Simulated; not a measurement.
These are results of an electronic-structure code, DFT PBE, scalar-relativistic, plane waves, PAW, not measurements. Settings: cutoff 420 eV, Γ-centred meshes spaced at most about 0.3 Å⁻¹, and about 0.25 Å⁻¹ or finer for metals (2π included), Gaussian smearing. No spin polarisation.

These are static total energies at zero pressure.

Task: Which of these relaxed structures of TiMoSe4 is the lowest in energy?
A. Space group P-3m1 (No. 164), trigonal, a = 3.424 Å, c = 13.711 Å. Ti is surrounded by 6 Se at 2.54 Å; around Mo lie 6 Se at 2.57 Å; around Se on its first site lie 3 Ti at 2.54 Å; Se on its second site is surrounded by 3 Mo at 2.57 Å.
B. Space group P3m1 (No. 156), trigonal, a = 3.407 Å, c = 14.530 Å. Ti is surrounded by 6 Se at 2.54 Å; Mo is surrounded by 6 Se at 2.56 Å; Se on its first site is surrounded by 3 Ti at 2.54 Å; around Se on its second site lie 3 Ti at 2.54 Å; 2 more sites not described.
C. Space group P-6m2 (No. 187), hexagonal, a = 3.402 Å, c = 14.340 Å. Around Ti lie 6 Se at 2.56 Å; Mo has 6 Se at 2.56 Å; Se on its first site is surrounded by 3 Ti at 2.56 Å; Se on its second site has 3 Mo at 2.56 Å.

Result: B. The next of these, C, lies 53 meV/atom higher. Counting Se atoms around Mo and Ti (those within 1.25 times the shortest such distance or 1.15 times the sum of covalent radii): B has Ti 6, Mo 6; C has Ti 6, Mo 6; A has Ti 6, Mo 6. All come from invented guesses.

Weakly bound directions are ill-defined at this level, which has no dispersion term (P3m1, P-6m2, P-3m1), and this can change margins and order among such cells. Cells relaxed within their symmetry can be saddle points. Some structure types and database cells were kept out of the candidates from the start, so a known form may be missing.
